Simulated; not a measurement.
# ZrSi2-type ThGe2

Method: PBE, scalar-relativistic; no spin polarisation; PAW, 420 eV, 8×8×8 k-mesh, Gaussian smearing of 0.05 eV; PAW files: the program's generated set soft_2.

```
CELL_PARAMETERS angstrom
2.08831 -8.45268 0.00000
2.08831 8.45268 0.00000
0.00000 0.00000 4.02891
ATOMIC_POSITIONS crystal
Th 0.60764 0.39236 0.25000
Th 0.39236 0.60764 0.75000
Ge 0.95150 0.04850 0.25000
Ge 0.04850 0.95150 0.75000
Ge 0.24897 0.75103 0.25000
Ge 0.75103 0.24897 0.75000
```

The cell came from substitution into a structure type; whether the compound takes it is for experiment to say.

The geometry was relaxed with PBE and stays fixed; the gap of the first row includes a band path, the others are on their meshes. A negative pressure means that the level wants a smaller cell.

| level | k-mesh | gap (eV) | P (GPa) | f electrons (Löwdin) | rough cost (core-min) |
| --- | --- | --- | --- | --- | --- |
| PBE | 8×8×8 | metal | 0.0 | 0.49 | – |

Question: What do the gap and the pressure become under PBEsol (8×8×8)?

Answer: Gap zero (metallic), pressure -3.5 GPa; cost of the order of 70 core-seconds.

Question: And under LDA (8×8×8): gap, pressure?

Answer: Gap zero (metallic), pressure -5.4 GPa; cost of the order of 70 core-seconds.

Question: What do the gap and the pressure become under r²SCAN (8×8×8, 500 eV)?

Answer: Gap zero (metallic), pressure -0.6 GPa; cost of the order of 2.6 core-minutes.

Question: And under PBE with spin–orbit coupling (8×8×8): gap, pressure?

Answer: Gap zero (metallic), pressure -0.2 GPa; cost about 9 core-minutes.

**Reading the ladder.**

To first order a pressure P at this geometry moves the equilibrium volume by ΔV/V ≈ P/B0, with B0 = 90 GPa from PBE's equation of state: r²SCAN −0.64/89.8 = −0.7 %, about 23.5 Å³/atom; PBEsol −3.53/89.8 = −3.9 %, about 22.8 Å³/atom; LDA −5.35/89.8 = −6.0 %, about 22.3 Å³/atom (from 23.71). These are estimates, not relaxations.

The pressures rise from LDA over PBEsol to PBE. The gradient terms favour an uneven density and so weaken the binding; PBEsol's are smaller than PBE's, and LDA has none.

Pressures are a third of the stress tensor's trace; costs are rough, on shared cores (Intel(R) Xeon(R) Platinum 8175M CPU @ 2.50GHz (Skylake/Cascade Lake)).
